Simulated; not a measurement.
## ZnH₂I₄: competing structures

All numbers below come from an electronic-structure code, DFT PBE, scalar-relativistic, plane waves, PAW. All cells share a 420 eV cutoff and Γ-centred k meshes spaced at most about 0.3 Å⁻¹ (2π included). No spin polarisation.

Formation energies are uncorrected and refer to the elements' standard structures at the same level (H₂ as a molecule).

Temperature and zero-point effects are left out. The comparison covers the computed candidates alone. No dispersion correction is applied, so the spacing and binding between layers, chains or molecules are poorly described (P1, Pm at 38.0 Å³/atom, Pm at 33.6 Å³/atom), and this can change margins and order among such cells. Spin–orbit coupling, which can matter for I, is left out. Kohn–Sham gaps at this level usually fall short of measured ones. The missing spin–orbit coupling can work the other way here. The reference form of I is held partly by dispersion forces, which this level lacks. With hydrogen, zero-point motion can shift formation energies by some tens of meV/atom.

Invented guesses were relaxed alike, and ends that match in structure were merged. ΔE counts from the first row. Coordination counts I atoms around H and Zn (those within 1.25 times the shortest such distance or 1.15 times the sum of covalent radii).

```
#        reached from  type and space group  atoms  Å³/atom  coordination  ΔE (meV/atom)  gap on mesh (eV)
1  TiCr2Te4 type (P1)            P1 (No. 1)      7     36.4     Zn 4, H 1              0              2.51
2  Nb2CuTe4 type (Pm)            Pm (No. 6)      7     38.0     Zn 4, H 1             10              1.91
3  Al2ZnSe4 type (Pm)            Pm (No. 6)      7     33.6     Zn 4, H 1            100              1.94
```

The lowest: Space group P1 (No. 1), triclinic, a = 4.347 Å, b = 7.422 Å, c = 8.293 Å, α = 78.4°, β = 81.5°, γ = 77.8°. Around Zn lie 4 I at 2.57–2.77 Å; around H on its first site lie 1 I at 1.70 Å and 1 I at 2.38 Å; H on its second site has 1 I at 1.64 Å and 1 I at 3.05 Å; around I on its first site lie 1 H at 2.38 Å, 1 Zn at 2.57 Å and 1 H at 3.05 Å; around I on its second site lie 1 H at 1.70 Å and 1 Zn at 2.77 Å; 2 more sites not described. Its energy over the elements is −0.220 eV/atom. Whether it is stable depends on the other phases of the system, which aren't compared here. An observed structure of this formula, if there is one, may be missing.

```cif
data_structure
_symmetry_space_group_name_H-M 'P1'
_symmetry_Int_Tables_number 1
_cell_length_a 4.3469
_cell_length_b 7.4217
_cell_length_c 8.2932
_cell_angle_alpha 78.422
_cell_angle_beta 81.531
_cell_angle_gamma 77.786
_cell_volume 254.63
loop_
_atom_site_label
_atom_site_type_symbol
_atom_site_symmetry_multiplicity
_atom_site_Wyckoff_symbol
_atom_site_fract_x
_atom_site_fract_y
_atom_site_fract_z
_atom_site_occupancy
Zn1 Zn 1 a 0.32949 0.37658 0.44706 1
H1 H 1 a 0.37995 0.00182 0.26456 1
H2 H 1 a 0.78956 0.71601 0.72654 1
I1 I 1 a 0.15173 0.73351 0.38088 1
I2 I 1 a 0.45679 0.21433 0.16489 1
I3 I 1 a 0.56265 0.72414 0.90239 1
I4 I 1 a 0.82983 0.23361 0.61369 1
```

The second: Space group Pm (No. 6), monoclinic, a = 7.950 Å, b = 4.317 Å, c = 7.999 Å, β = 104.3°. Zn has 1 I at 2.51 Å, 2 I at 2.68 Å and 1 I at 2.89 Å; H on its first site is surrounded by 1 I at 1.65 Å; H on its second site is surrounded by 1 I at 1.64 Å and 2 I at 3.23 Å; I on its first site has 1 H at 1.65 Å and 1 Zn at 2.89 Å; 3 more sites not described. Counting I atoms around H and Zn, the first and the second both have Zn 4, H 1. Cells relaxed within their symmetry can be saddle points.

```yaml
crystal:
  lattice:
    - [7.94961, 0.00000, 0.00000]
    - [0.00000, 4.31740, 0.00000]
    - [-1.98060, 0.00000, 7.74942]
  atoms:
    - { symbol: Zn, position: [0.42115, 0.00000, 0.43857] }
    - { symbol: H, position: [0.10376, 0.00000, 0.05160] }
    - { symbol: H, position: [0.77595, 0.50000, 0.80736] }
    - { symbol: I, position: [0.31395, 0.00000, 0.06648] }
    - { symbol: I, position: [0.79886, 0.50000, 0.01703] }
    - { symbol: I, position: [0.74646, 0.00000, 0.50050] }
    - { symbol: I, position: [0.25618, 0.50000, 0.51666] }
```

Some structure types and database cells were kept out of the candidates from the start, so a known form may be missing.
